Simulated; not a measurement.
Geometry optimisation: input, command and trajectory.

```yaml
crystal:
  lattice:
    - [3.3042412802, 0.0, 0.0]
    - [-1.6521206401, 2.8615568889, 0.0]
    - [0.0, 0.0, 10.8057062685]
  atoms:
    - { symbol: Ca, position: [0.3333333333, 0.6666666667, 0.2466] }
    - { symbol: Ca, position: [0.6666666667, 0.3333333333, 0.7466] }
    - { symbol: Be, position: [0.0, 0.0, 4.0e-05] }
    - { symbol: Be, position: [0.0, 0.0, 0.50004] }
    - { symbol: Rh, position: [0.6666666667, 0.3333333333, 0.098] }
    - { symbol: Rh, position: [0.3333333333, 0.6666666667, 0.598] }
basis:
  ecutwfc: 420
kpoints:
  mp_grid: { grid: [6, 6, 2] }
hamiltonian:
  xc: pbe
scf:
  occupations: { method: gaussian, width: 0.1 }
  lower_state_search: "off"
output:
  forces: true
  stress: true
  eigenvalues: true
relax:
  adjacent_minimum: "off"
  f_tol: 0.04
  max_steps: 70
  cell: { stress_tol: 0.4 }
```

```bash
dft run input.yaml --threads 1 --pin off --max-ram 2560MiB --backend cpu --events-out ev --progress --plain --runs-dir out
```

These are results of DFT PBE, scalar-relativistic, plane waves, PAW, not measurements.

Of 11 frames 9 are shown, positions in Å and forces in eV/Å; the SCF threshold varies from step to step. Steps run on the plane waves of an earlier cell, with a Pulay correction in the pressure. The basis is chosen afresh for the last frame, the zero of the energies, and at times for earlier ones too; energy and pressure can step there, also at an unchanged geometry. Here that happened at step 9 (-8 meV/atom, 0.7 GPa); frames between the last choice of the basis and such a step carry an error that grows, as the cell changes, to that size. The mark taken_back stands on steps that the optimiser undid.

```xyz
6
Lattice="3.3042 0.0000 0.0000 -1.6521 2.8616 0.0000 0.0000 0.0000 10.8057" Properties=species:S:1:pos:R:3:forces:R:3 pbc="T T T" step=1 free_energy_over_end_meV_per_atom=505.53 pressure_GPa=16.62
Ca    0.0000    1.9077    2.6647    0.0000    0.0000    3.3001
Ca    1.6521    0.9539    8.0675    0.0000    0.0000    3.3001
Be    0.0000    0.0000    0.0004    0.0000    0.0000   -0.2745
Be    0.0000    0.0000    5.4033    0.0000    0.0000   -0.2745
Rh    1.6521    0.9539    1.0590    0.0000    0.0000   -3.0256
Rh    0.0000    1.9077    6.4618    0.0000    0.0000   -3.0256
6
Lattice="3.4665 0.0000 0.0000 -1.7333 3.0021 0.0000 0.0000 0.0000 10.6702" Properties=species:S:1:pos:R:3:forces:R:3 pbc="T T T" step=2 free_energy_over_end_meV_per_atom=216.85 pressure_GPa=3.36
Ca    0.0000    2.0014    2.7860    0.0000    0.0000    0.9892
Ca    1.7333    1.0007    8.1210    0.0000    0.0000    0.9892
Be    0.0000    0.0000   -0.0362    0.0000    0.0000    0.5523
Be    0.0000    0.0000    5.2989    0.0000    0.0000    0.5523
Rh    1.7333    1.0007    0.9276    0.0000    0.0000   -1.5414
Rh    0.0000    2.0014    6.2627    0.0000    0.0000   -1.5414
6
Lattice="3.6276 0.0000 0.0000 -1.8138 3.1416 0.0000 0.0000 0.0000 10.3078" Properties=species:S:1:pos:R:3:forces:R:3 pbc="T T T" step=3 free_energy_over_end_meV_per_atom=114.96 pressure_GPa=-0.26
Ca    0.0000    2.0944    2.7115    0.0000    0.0000    0.4700
Ca    1.8138    1.0472    7.8654    0.0000    0.0000    0.4700
Be    0.0000    0.0000    0.0492    0.0000    0.0000    0.6237
Be    0.0000    0.0000    5.2031    0.0000    0.0000    0.6237
Rh    1.8138    1.0472    0.7918    0.0000    0.0000   -1.0939
Rh    0.0000    2.0944    5.9457    0.0000    0.0000   -1.0939
6
Lattice="3.7416 0.0000 0.0000 -1.8708 3.2403 0.0000 0.0000 0.0000 9.7798" Properties=species:S:1:pos:R:3:forces:R:3 pbc="T T T" step=4 free_energy_over_end_meV_per_atom=41.11 pressure_GPa=-0.72
Ca    0.0000    2.1602    2.5973    0.0000    0.0000    0.0295
Ca    1.8708    1.0801    7.4872    0.0000    0.0000    0.0295
Be    0.0000    0.0000    0.1437    0.0000    0.0000    0.5568
Be    0.0000    0.0000    5.0337    0.0000    0.0000    0.5568
Rh    1.8708    1.0801    0.6295    0.0000    0.0000   -0.5874
Rh    0.0000    2.1602    5.5194    0.0000    0.0000   -0.5874
6
Lattice="3.8539 0.0000 0.0000 -1.9270 3.3376 0.0000 0.0000 0.0000 9.2942" Properties=species:S:1:pos:R:3:forces:R:3 pbc="T T T" step=5 free_energy_over_end_meV_per_atom=20.54 pressure_GPa=-0.88
Ca    0.0000    2.2251    2.4395    0.0000    0.0000   -0.3318
Ca    1.9270    1.1125    7.0867    0.0000    0.0000   -0.3318
Be    0.0000    0.0000    0.3043    0.0000    0.0000    0.0596
Be    0.0000    0.0000    4.9514    0.0000    0.0000    0.0596
Rh    1.9270    1.1125    0.4594    0.0000    0.0000    0.2712
Rh    0.0000    2.2251    5.1065    0.0000    0.0000    0.2712
6
Lattice="3.7905 0.0000 0.0000 -1.8953 3.2827 0.0000 0.0000 0.0000 9.5024" Properties=species:S:1:pos:R:3:forces:R:3 pbc="T T T" step=7 free_energy_over_end_meV_per_atom=9.00 pressure_GPa=0.53 taken_back
Ca    0.0000    2.1885    2.4628    0.0000    0.0000    0.0623
Ca    1.8953    1.0942    7.2140    0.0000    0.0000    0.0623
Be    0.0000    0.0000    0.3153    0.0000    0.0000    0.0010
Be    0.0000    0.0000    5.0665    0.0000    0.0000    0.0010
Rh    1.8953    1.0942    0.4968    0.0000    0.0000   -0.0640
Rh    0.0000    2.1885    5.2480    0.0000    0.0000   -0.0640
6
Lattice="3.7946 0.0000 0.0000 -1.8973 3.2862 0.0000 0.0000 0.0000 9.5548" Properties=species:S:1:pos:R:3:forces:R:3 pbc="T T T" step=8 free_energy_over_end_meV_per_atom=8.59 pressure_GPa=0.00
Ca    0.0000    2.1908    2.4815    0.0000    0.0000   -0.0012
Ca    1.8973    1.0954    7.2589    0.0000    0.0000   -0.0012
Be    0.0000    0.0000    0.3207    0.0000    0.0000    0.0006
Be    0.0000    0.0000    5.0981    0.0000    0.0000    0.0006
Rh    1.8973    1.0954    0.4908    0.0000    0.0000    0.0006
Rh    0.0000    2.1908    5.2682    0.0000    0.0000    0.0006
6
Lattice="3.7946 0.0000 0.0000 -1.8973 3.2862 0.0000 0.0000 0.0000 9.5548" Properties=species:S:1:pos:R:3:forces:R:3 pbc="T T T" step=9 free_energy_over_end_meV_per_atom=0.75 pressure_GPa=0.68
Ca    0.0000    2.1908    2.4815    0.0000    0.0000   -0.0009
Ca    1.8973    1.0954    7.2589    0.0000    0.0000   -0.0009
Be    0.0000    0.0000    0.3207    0.0000    0.0000    0.0025
Be    0.0000    0.0000    5.0981    0.0000    0.0000    0.0025
Rh    1.8973    1.0954    0.4908    0.0000    0.0000   -0.0016
Rh    0.0000    2.1908    5.2682    0.0000    0.0000   -0.0016
6
Lattice="3.8145 0.0000 0.0000 -1.9073 3.3035 0.0000 0.0000 0.0000 9.5382" Properties=species:S:1:pos:R:3:forces:R:3 pbc="T T T" step=11 free_energy_over_end_meV_per_atom=0.00 pressure_GPa=0.09
Ca    0.0000    2.2023    2.4724    0.0000    0.0000   -0.0003
Ca    1.9073    1.1012    7.2415    0.0000    0.0000   -0.0003
Be    0.0000    0.0000    0.3250    0.0000    0.0000    0.0093
Be    0.0000    0.0000    5.0941    0.0000    0.0000    0.0093
Rh    1.9073    1.1012    0.4899    0.0000    0.0000   -0.0090
Rh    0.0000    2.2023    5.2590    0.0000    0.0000   -0.0090
```

The start puts this composition into another compound's structure type, which needn't suit it. At the end the space group is P6_3mc (tolerance 0.05 Å).

The run took 52 s on 1 thread of Arm Neoverse V2 (shared host), peak memory 0.36 GiB.

The k mesh is coarse.